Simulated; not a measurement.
Bi started on a Ti site and Bi started on a Ti site, 4.59 Å apart on the ideal sites in rutile TiO2, 72 atoms, charge 0

All numbers come from an electronic-structure code (PAW, plane waves, no spin–orbit coupling) at the single k point (¼, ¼, ¼) without its symmetry partners. The atoms were relaxed with PBEsol in a fixed cell; other functionals are single points on those atoms unless said otherwise. The valence top and gap of the host come from its small cell on a dense mesh, with the band extrema sought between the mesh points, lined up by the mean potential, PBEsol gap 1.87 eV, r²SCAN gap 2.24 eV.

Relaxed structure:

```yaml
crystal:
  lattice:
    - [9.18283, 0.00000, 0.00000]
    - [0.00000, 9.18283, 0.00000]
    - [0.00000, 0.00000, 8.81661]
  atoms:
    - { symbol: Ti, position: [0.00129, 0.00035, 0.99919] }
    - { symbol: Ti, position: [0.00052, 0.00111, 0.33398] }
    - { symbol: Ti, position: [0.99936, 0.99978, 0.66880] }
    - { symbol: Ti, position: [0.00120, 0.50081, 0.99102] }
    - { symbol: Ti, position: [0.99906, 0.49935, 0.67597] }
    - { symbol: Ti, position: [0.50082, 0.00075, 0.99836] }
    - { symbol: Ti, position: [0.49965, 0.99979, 0.33283] }
    - { symbol: Ti, position: [0.50011, 0.99969, 0.66753] }
    - { symbol: Ti, position: [0.50038, 0.50010, 0.99340] }
    - { symbol: Ti, position: [0.50061, 0.50096, 0.67369] }
    - { symbol: Ti, position: [0.24921, 0.24112, 0.16361] }
    - { symbol: Ti, position: [0.24840, 0.24013, 0.50219] }
    - { symbol: Ti, position: [0.25689, 0.24881, 0.83230] }
    - { symbol: Ti, position: [0.25403, 0.75845, 0.16100] }
    - { symbol: Ti, position: [0.25233, 0.75748, 0.50649] }
    - { symbol: Ti, position: [0.24571, 0.74852, 0.83347] }
    - { symbol: Ti, position: [0.74785, 0.24286, 0.15989] }
    - { symbol: Ti, position: [0.74574, 0.24142, 0.50483] }
    - { symbol: Ti, position: [0.75524, 0.25202, 0.83268] }
    - { symbol: Ti, position: [0.75281, 0.76079, 0.16488] }
    - { symbol: Ti, position: [0.75205, 0.76018, 0.50246] }
    - { symbol: Ti, position: [0.74348, 0.75120, 0.83427] }
    - { symbol: Bi, position: [0.00017, 0.50016, 0.33356] }
    - { symbol: Bi, position: [0.50063, 0.50002, 0.33361] }
    - { symbol: O, position: [0.15270, 0.14853, 0.99535] }
    - { symbol: O, position: [0.14793, 0.14686, 0.33315] }
    - { symbol: O, position: [0.15274, 0.14868, 0.67173] }
    - { symbol: O, position: [0.14775, 0.65651, 0.99869] }
    - { symbol: O, position: [0.16503, 0.65393, 0.33357] }
    - { symbol: O, position: [0.14760, 0.65649, 0.66829] }
    - { symbol: O, position: [0.65623, 0.14430, 0.99575] }
    - { symbol: O, position: [0.64860, 0.15354, 0.33335] }
    - { symbol: O, position: [0.65632, 0.14412, 0.67123] }
    - { symbol: O, position: [0.65358, 0.65589, 0.00088] }
    - { symbol: O, position: [0.67244, 0.66548, 0.33357] }
    - { symbol: O, position: [0.65374, 0.65600, 0.66659] }
    - { symbol: O, position: [0.34667, 0.34458, 0.00037] }
    - { symbol: O, position: [0.32706, 0.33634, 0.33340] }
    - { symbol: O, position: [0.34684, 0.34468, 0.66614] }
    - { symbol: O, position: [0.34430, 0.85613, 0.99598] }
    - { symbol: O, position: [0.35189, 0.84690, 0.33370] }
    - { symbol: O, position: [0.34441, 0.85599, 0.67112] }
    - { symbol: O, position: [0.85288, 0.34386, 0.99876] }
    - { symbol: O, position: [0.83483, 0.34685, 0.33347] }
    - { symbol: O, position: [0.85279, 0.34394, 0.66835] }
    - { symbol: O, position: [0.84776, 0.85199, 0.99515] }
    - { symbol: O, position: [0.85372, 0.85291, 0.33370] }
    - { symbol: O, position: [0.84774, 0.85215, 0.67188] }
    - { symbol: O, position: [0.09969, 0.39534, 0.15309] }
    - { symbol: O, position: [0.09941, 0.39491, 0.51388] }
    - { symbol: O, position: [0.10142, 0.40497, 0.83346] }
    - { symbol: O, position: [0.09780, 0.90253, 0.16604] }
    - { symbol: O, position: [0.09793, 0.90293, 0.50126] }
    - { symbol: O, position: [0.09629, 0.90182, 0.83351] }
    - { symbol: O, position: [0.60494, 0.39005, 0.13568] }
    - { symbol: O, position: [0.60582, 0.39061, 0.53173] }
    - { symbol: O, position: [0.60192, 0.40022, 0.83361] }
    - { symbol: O, position: [0.59790, 0.90409, 0.16692] }
    - { symbol: O, position: [0.59775, 0.90405, 0.50019] }
    - { symbol: O, position: [0.59333, 0.89935, 0.83359] }
    - { symbol: O, position: [0.40308, 0.09674, 0.16691] }
    - { symbol: O, position: [0.40289, 0.09670, 0.50006] }
    - { symbol: O, position: [0.40711, 0.10105, 0.83344] }
    - { symbol: O, position: [0.39473, 0.60940, 0.13618] }
    - { symbol: O, position: [0.39541, 0.61005, 0.53095] }
    - { symbol: O, position: [0.39844, 0.60019, 0.83360] }
    - { symbol: O, position: [0.90267, 0.09757, 0.16624] }
    - { symbol: O, position: [0.90279, 0.09804, 0.50099] }
    - { symbol: O, position: [0.90444, 0.09876, 0.83370] }
    - { symbol: O, position: [0.90061, 0.60521, 0.15317] }
    - { symbol: O, position: [0.90032, 0.60497, 0.51406] }
    - { symbol: O, position: [0.89898, 0.59555, 0.83368] }
```

Chemical potentials μ are those of reference phases of the elements at zero temperature by the same functional (the usual solids, diamond for C, grey Sn, and the molecules H2, N2, O2, F2, Cl2, Br2 and S8).

```
functional  E(defect) − E(host) − Σ nμ + q·E_VBM (eV)  monopole (eV)  alignment (eV)  formation energy at E_F = VBM (eV)  moment (μB)             wall time, shared host
    PBEsol                                      15.12           0.00            0.00                               15.12  0 (no spin)  15 s on NVIDIA GB300 (relaxation)
    r²SCAN                                      16.63           0.00            0.00                               16.63  0 (no spin)              4.7 s on NVIDIA GB300
```

r²SCAN one-electron levels near the gap (the ten most localised at most), from the host's valence top:

```csv
level (eV),spin,filling,atoms sharing it,element of the atom with most weight
-0.25,both,2.00,26.8,spread
-0.24,both,2.00,32.2,spread
0.12,both,2.00,43.1,spread
1.21,both,2.00,12.7,Bi
2.08,both,0.00,13.9,Bi
```

All elements are taken at their own reference at once; growth conditions shift these energies, within the limits that competing phases set.

One k point and a cell of this size can leave errors of several tenths of an eV in such numbers.
